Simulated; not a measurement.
Computed with an electronic-structure code, DFT PBE, scalar-relativistic, plane waves, PAW. All cells share a 420 eV cutoff and Γ-centred k meshes spaced at most about 0.3 Å⁻¹ (about 0.25 or finer for metals, 2π included). No spin polarisation.

Temperature and zero-point effects are left out.

Two forms of LuSc were relaxed alike.

A.

```
CELL_PARAMETERS angstrom
5.30944 0.00000 0.00000
0.00000 3.42236 0.00000
0.00000 0.00000 5.90606
ATOMIC_POSITIONS crystal
Lu 0.75000 0.00000 0.32873
Lu 0.25000 0.00000 0.67127
Sc 0.25000 0.50000 0.16432
Sc 0.75000 0.50000 0.83568
```

B.

```
CELL_PARAMETERS angstrom
3.81400 0.00000 0.00000
0.00000 3.81400 0.00000
0.00000 0.00000 3.71088
ATOMIC_POSITIONS crystal
Lu 0.50000 0.50000 0.00000
Sc 0.00000 0.00000 0.50000
```

Question: Which is lower in energy, and by how much?

Answer: A is lower, by 107 meV/atom. A has the AuCd (B19) type, space group Pmma (No. 51), 26.8 Å³/atom and no gap on its mesh; B has the tetragonally distorted caesium chloride type, space group P4/mmm (No. 123), 27.0 Å³/atom and no gap. Counting all near atoms (those within 1.25 times the shortest distance at each site; a plus sign parts nearer from farther groups), A has Lu 12, Sc 12 and B has Lu 8+6, Sc 8+6. In A, around Lu lie 8 Sc at 3.30–3.45 Å and 4 Lu at 3.34–3.42 Å; Sc is surrounded by 4 Sc at 3.29–3.42 Å and 8 Lu at 3.30–3.45 Å. In B, around Lu lie 8 Sc at 3.27 Å and 6 Lu at 3.71–3.81 Å; Sc is surrounded by 8 Lu at 3.27 Å and 6 Sc at 3.71–3.81 Å. Both come from invented guesses.

Cells relaxed within their symmetry can be saddle points.
